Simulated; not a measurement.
Si (P6_222)

Computed with an electronic-structure code, DFT PBE, scalar-relativistic, plane waves, PAW.

Plane waves to 420 eV, a k mesh through Γ of 12×12×12 on the computed 3-atom cell and Gaussian smearing (0.10 eV); no spin polarisation.

The structure is relaxed at this level of theory with its symmetry kept, and needn't be the ground state of this composition.

```
CELL_PARAMETERS angstrom
3.90528 0.00000 0.00000
-1.95264 3.38207 0.00000
0.00000 0.00000 4.11691
ATOMIC_POSITIONS crystal
Si 0.50000 0.50000 0.83333
Si 0.50000 0.00000 0.50000
Si 0.00000 0.50000 0.16667
```

| Property | Result |
| --- | --- |
| Space group | P6_222 (No. 180) |
| Volume per atom | 18.13 Å³ |
| Energy over the standard state (uncorrected) | +0.201 eV/atom |
| Kohn–Sham band gap | none (metal) |
| Density of states at the Fermi level | 0.0 states/eV per cell |
| Orbital (Löwdin) character within 0.5 eV of the Fermi level | Si 3p 64 %, Si 3s 25 %, unprojected 12 % |
| Bader charge by site (e) | Si (3 in the cell) 0.00 |

The cell was found from a structure generator's guess, not taken from experiment. Löwdin shares on free-atom orbitals overweight diffuse shells.

Wall times with 3 atoms in the input, where recorded: PBE cell relaxation, 17 s; PBE single point, 36 s. They ran on one thread of Intel Xeon 6975P-C (Granite Rapids). Each time covers all that its run computed. The hosts were shared, and the program was a development build.
